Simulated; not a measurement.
SiF as a chair-type functionalised monolayer at its r2SCAN geometry, run in a PAW code at 2 levels of theory. No spin polarisation and no zero-point or thermal motion; the cell was built from a prototype and may be hypothetical.

The LDA input:
```yaml
crystal:
  lattice:
    - [3.9279511941, 0.0, 0.0]
    - [-1.963975597, 3.4017055189, 0.0]
    - [0.0, 0.0, 31.2512]
  atoms:
    - { symbol: Si, position: [0.3333333333, 0.6666666667, 0.3313143856] }
    - { symbol: Si, position: [0.6666666667, 0.3333333333, 0.3086610393] }
    - { symbol: F, position: [0.3333333333, 0.6666666667, 0.3828154912] }
    - { symbol: F, position: [0.6666666667, 0.3333333333, 0.2571599337] }
  periodic: [true, true, false]
kpoints:
  mp_grid: { grid: [12, 12, 1] }
  band_path:
    path: [[0.0, 0.0, 0.0], [0.5, 0.0, 0.0], [0.3333333333, 0.3333333333, 0.0]]
    npoints: 1
hamiltonian:
  xc: lda
scf:
  occupations: { method: fixed }
  n_extra_bands: 5
output:
  forces: true
  stress: true
  eigenvalues: true
```

Main results, then, where recorded, the levels near the gap in eV from the Fermi energy (columns number the bands from 0), one row a point of the path (Γ, M, K):
```
Crystal: 4 atoms, lattice volume = 417.570 Å³
Symmetry: 12 space group operations
Space group: P-3m1 (ITA 164)
```
```
Basis set: ecut = 420 eV, 8277 PW (Γ)
k-points: 19 of 144
SCF 1 converged in 7 iterations: F = -2805.718269 eV  dr2 = 3.15e-9
Free energy (F): -2805.718269 eV
Fermi energy:    -6.482283 eV
--- Forces (eV/Å), atoms counted from 1 ---
  atom   1  Si      0.00000      0.00000    -0.04313
  atom   2  Si      0.00000      0.00000      0.04313
  atom   3  F       0.00000      0.00000    -0.16043
  atom   4  F       0.00000      0.00000      0.16043
--- 2D stress c σ (N/m, compression-positive) ---
       -0.515850       0.000000       0.000000
        0.000000      -0.515850       0.000000
        0.000000       0.000000       0.000000
  P = ½ c Tr σ = -0.5159 N/m
```
```tsv
band_6	band_7	band_8	band_9	band_10	band_11	band_12	band_13
-5.452	-5.310	-5.310	0.000	0.000	0.446	3.658	3.658
-5.654	-5.365	-4.906	-4.077	-1.148	1.555	3.772	4.455
-6.098	-5.531	-4.415	-4.415	-2.593	4.267	4.267	5.890
```

The LDA gap is direct at Γ: 0.45 eV.

Q: Another run on the same cell gave
```
Basis set: ecut = 500 eV, 10571 PW (Γ)
k-points: 19 of 144
SCF 1 converged in 7 iterations: F = -2898.978591 eV  dr2 = 1.29e-8
Free energy (F): -2898.978591 eV
Fermi energy:    -6.509111 eV
--- Forces (eV/Å), atoms counted from 1 ---
  atom   1  Si      0.00000      0.00000      0.01514
  atom   2  Si      0.00000      0.00000    -0.01514
  atom   3  F       0.00000      0.00000    -0.00945
  atom   4  F       0.00000      0.00000      0.00945
--- 2D stress c σ (N/m, compression-positive) ---
        0.017711       0.000000       0.000000
        0.000000       0.017711       0.000000
        0.000000       0.000000       0.000000
  P = ½ c Tr σ = 0.0177 N/m
```
```tsv
band_6	band_7	band_8	band_9	band_10	band_11	band_12	band_13
-5.685	-5.543	-5.543	0.000	0.000	0.826	3.969	3.969
-5.882	-5.593	-5.119	-4.277	-1.228	1.888	4.411	5.092
-6.309	-5.744	-4.622	-4.622	-2.729	4.846	4.846	6.590
```
Which level of theory and mesh gave it?

A: It is r2SCAN, on 12×12×1; the blocks that differ from the first input, but for the band path:
```yaml
hamiltonian:
  xc: r2scan
```
r2SCAN gives a direct gap of 0.83 eV at Γ. The mean stress is close to zero (0.02 N/m).

Totals of different functionals can't be compared.

Timing: 5 timed runs behind this (inputs of 4 atoms) needed 7.4 to 53 s of wall time each (median 17 s), on 4 threads of Intel Xeon at 2.5 GHz (Skylake/Cascade Lake). For example: LDA single point, 7.4 s; r2SCAN single point, 17 s; r2SCAN relaxation, 28 s. Launch command: `dft run input.yaml --threads 4 --pin off --max-ram 5529MiB --backend cpu --events-out ev --progress --plain --runs-dir out`. Each time covers all that its run computed. The hosts were shared, and the program was a development build.
